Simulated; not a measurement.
All numbers below come from DFT PBE, scalar-relativistic, plane waves, PAW. Settings: cutoff 420 eV, Γ-centred meshes spaced at most about 0.3 Å⁻¹, and about 0.25 Å⁻¹ or finer for metals (2π included), Gaussian smearing. No spin polarisation.

Temperature and zero-point effects are left out.

Two forms of Mo₂W₃ were relaxed alike.

A.

Space group I4/mmm (No. 139). a = 3.173 Å, b = 3.173 Å, c = 15.889 Å, α = 90.00°, β = 90.00°, γ = 90.00°
```csv
atom,site,symmetry,x,y,z
Mo,4e,4mm,0.0000,0.0000,0.2003
W,2a,4/mmm,0.0000,0.0000,0.0000
W,4e,4mm,0.0000,0.0000,0.3994
```

B.

Space group Fmmm (No. 69). a = 3.174 Å, b = 4.486 Å, c = 22.467 Å, α = 90.00°, β = 90.00°, γ = 90.00°
```tsv
atom	site	symmetry	x	y	z
Mo	8i	mm2	0.0000	0.0000	0.4002
W	8i	mm2	0.5000	0.0000	0.3001
W	4a	mmm	0.0000	0.0000	0.0000
```

Question: Which arrangement of the elements on these sites is preferred, and by what margin?

Answer: They are level within the accuracy (4 meV/atom apart, with B the lower in these runs). The two share one framework of sites and differ in which element sits where. A has Mo and W ordered on bcc sites, space group I4/mmm (No. 139), 16.0 Å³/atom and no gap on its mesh; B has Mo and W ordered on bcc sites, space group Fmmm (No. 69), 16.0 Å³/atom and no gap. Counting all near atoms (those within 1.25 times the shortest distance at each site; a plus sign parts nearer from farther groups), A and B both have Mo 8+6, W 8+6. Both come from invented guesses.

For metals, differences of a few meV/atom aren't resolved. These runs have no spin–orbit coupling, which can matter for W. Cells relaxed within their symmetry can be saddle points.
